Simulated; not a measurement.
ZrFeF6: settings compared

The input file (plane waves):

```yaml
crystal:
  lattice:
    - [0.0, 3.99341069, 3.99341069]
    - [3.99341069, 0.0, 3.99341069]
    - [3.99341069, 3.99341069, 0.0]
  atoms:
    - { symbol: Fe, position: [0.0, 0.0, 0.0] }
    - { symbol: Zr, position: [0.5, 0.5, 0.5] }
    - { symbol: F, position: [0.748, 0.252, 0.252] }
    - { symbol: F, position: [0.252, 0.748, 0.252] }
    - { symbol: F, position: [0.252, 0.748, 0.748] }
    - { symbol: F, position: [0.748, 0.252, 0.748] }
    - { symbol: F, position: [0.252, 0.252, 0.748] }
    - { symbol: F, position: [0.748, 0.748, 0.252] }
  symmetry: { tolerance: 0.0003 }
kpoints:
  mp_grid: { grid: [4, 4, 4], shift: [0, 0, 0] }
magnetization:
  spin_polarized: false
scf:
  occupations: { method: fermi_dirac }
hamiltonian:
  pseudopotentials: { kind: paw }
  xc: lda
basis:
  ecutwfc: 420
output:
  forces: true
  stress: true
  eigenvalues: true
```

Launch command:

```bash
dft run input.yaml --threads 1 --pin off --max-ram 2560MiB --backend cpu --events-out ev --progress --plain --runs-dir out
```

Origin of the cell: a known structure type with other elements, at an estimated volume, so it need not be a known compound.

The smearing width isn't typed, so it takes its default of 0.1 eV.

Output of this run (shortened):

```
Pseudopotentials: kind: paw
Pseudopotential: Fe, paw, valence charge 16, recommended cutoff 420 eV (normal), Fe.paw
Pseudopotential: Zr, paw, valence charge 12, recommended cutoff 420 eV (normal), Zr.paw
Pseudopotential: F, paw, valence charge 7, recommended cutoff 420 eV (normal), F.paw
Functional definition: SPW92
  exchange = slater_x
  correlation = pw_c
Crystal: 8 atoms, lattice volume = 127.368 Å³
Basis set: ecut = 420 eV, 2445 PW (Γ)
Bands: 43, of which v1, the nominal top of the filled ones, is band 35 counted from 1 (34 counted from 0)
Symmetry: 48 space group operations
Space group: Fm-3m (ITA 225), of the structure as read, at distance tolerance 1.5e-3 Å
k-points: 8 of 64
[… 8 lines left out …]
Initial density: superposition of atomic densities (neutral atoms: chi_scale 0, normalization atom), corrected by the library's trained network
Functional: x = slater, c = lda
SCF iter   1: F=—  HF=-13265.572296 eV  Δρ=2.05e-2  dr2=3.33e-1
SCF iter   2: F=—  HF=-13265.649677 eV  Δρ=2.73e-2  dr2=5.61e-1
SCF iter   3: F=—  HF=-13265.485159 eV  Δρ=4.38e-3  dr2=1.34e-2
SCF iter   4: F=—  HF=-13265.481118 eV  Δρ=4.15e-4  dr2=3.13e-4
SCF iter   5: F=—  HF=-13265.481093 eV  Δρ=2.47e-4  dr2=7.67e-5
SCF iter   6: F=—  HF=-13265.481060 eV  Δρ=7.91e-5  dr2=5.78e-6
SCF iter   7: F=—  HF=-13265.481059 eV  Δρ=1.55e-5  dr2=2.32e-7
SCF iter   8: F=-13265.481059 eV  HF=-13265.481059 eV  Δρ=2.66e-6  dr2=3.60e-9
SCF 1 converged in 8 iterations: F = -13265.481059 eV  dr2 = 3.60e-9
SCF converged after 8 iterations
Free energy (F): -13265.481059 eV
Harris-Foulkes:  -13265.481059 eV  (|F-HF|=1.72e-9)
Internal energy: -13265.341087 eV  (E = F + TS)
E sigma→0 (E₀):  -13265.411073 eV
Entropy (-TS):   -0.139972 eV (-17.496 meV/atom)
Fermi energy:    4.513465 eV
--- Per-component energies (eV) ---
  E_band       = -962.602025
  E_kinetic    = 1905.868561
  E_local      = -9202.068932  (includes V_loc(G=0)·N_el)
  E_nonlocal   = 763.672533
  E_hartree    = 3646.102330
  E_xc         = -739.367757
  E_vxc        = -939.810383  (∫ρ·V_xc dr)
  E_paw        = -5279.169598  (= ΣΔE_a)
  E_vpaw       = -782.478932  (= ΣTr[D̂ρ^β])
  E_aug_tail   = 0.012729  (compensation charges beyond the density's cutoff)
  E_ewald      = -4361.842399
  E_core_change = 1.451447  (= ΣΔE_core)
  E_smearing   = -0.139972  (= −TS)
  Σ components = -13265.481059   (vs F -13265.481059, Δ=0.00e0)
--- Forces (eV/Å), atoms counted from 1 ---
  atom   1  Fe    -0.000000     0.000000    -0.000000
  atom   2  Zr     0.000000     0.000000    -0.000000
  atom   3  F     -1.365840     0.000000     0.000000
  atom   4  F     -0.000000    -1.365840     0.000000
  atom   5  F      1.365840    -0.000000    -0.000000
  atom   6  F     -0.000000     1.365840    -0.000000
  atom   7  F     -0.000000     0.000000    -1.365840
  atom   8  F      0.000000    -0.000000     1.365840
  max |Σ_I F_I| component: 1.33e-15 eV/Å
--- Stress (GPa, compression-positive) ---
       -5.076878       0.000000       0.000000
        0.000000      -5.076878      -0.000000
        0.000000       0.000000      -5.076878
  P = ⅓ Tr σ = -5.0769 GPa (-50.769 kbar)
```

The same input was run again with these changes:

1. `basis.ecutwfc` 420 → "200 eV"
2. `scf.lower_state_search` default → "off"
3. `scf.eigensolver.kind` default → davidson
4. `crystal.atoms[0].symbol` Fe → FEx; `scf.max_iter` default → 50

```csv
run,end,SCF iterations,P (GPa),max force component (eV/Å),gap on mesh (eV),moment (μB),ΔE(σ→0) (meV/atom)
base,converged,8,-5.08,1.366,–,–,0
1,converged,9,0.81,2.684,none,–,10143.73
2,converged,8,-5.08,1.366,–,–,0.00
3,converged,8,-5.08,1.366,–,–,0.00
4,input refused,0,–,–,–,–,–
```

Energies are compared only where functional, datasets, charge and starting cell are the same.

Not properties of the system: run 1 (too coarse or loose: `basis.ecutwfc` = "200 eV").

Caveats of the base run: no spin polarisation, so a magnetic state may lie lower; the k mesh is coarse if the cell is a metal.

Run 1: the cutoff lies below the datasets' advice.

Time of the base run: 3.2 s on 1 thread of Arm Neoverse V1, with other jobs on the host, peak memory 0.37 GiB, from the program's own first density.
